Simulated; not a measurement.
Level of theory: DFT, LDA, scalar-relativistic, no spin polarisation; plane waves to 420 eV with PAW datasets, 8×8×4 k-mesh, Gaussian smearing of 0.05 eV; PAW files: the program's generated set soft_2.

The calculation on XTe, where X is one element, gave:

```yaml
Space_group: P4_2/mmc (No. 131)
Conventional_cell: a = 3.809 Å, b = 3.809 Å, c = 9.719 Å, α = 90.00°, β = 90.00°, γ = 90.00°
Volume: 35.25 Å³/atom
Band_gap: zero (metallic)
Density_of_states_at_the_Fermi_level: 1.1 states/(eV·atom)
f_electrons_orthogonalised_atomic_orbitals: X 0.48
Formation_energy_from_the_elements_0_K_uncorrected: -0.36 eV/atom
Bulk_modulus_Birch–Murnaghan: 49 GPa
Pressure_derivative_B0′: 4.3
```

Sites: X on 2c, Te on 2e.

Q: Which element is X?
A. Th
B. Pa
C. Ra
D. Ac

A: A. X is Th, so the compound is ThTe.

The start was a prototype's sites filled with these elements. The Crystallography Open Database lists the compound in space group Pm-3m, so this is a trial structure.

For elements this heavy, spin–orbit coupling would shift levels and gaps; it isn't included here.

Wall-clock times with 4 atoms in the input, where recorded: LDA fixed-volume relaxation (4 runs), 30 to 36 s each; LDA single point, 33 s. They ran on 4 threads of Arm Neoverse N1. This isn't a like-for-like benchmark. The hosts were shared with other jobs. The program was a development build.
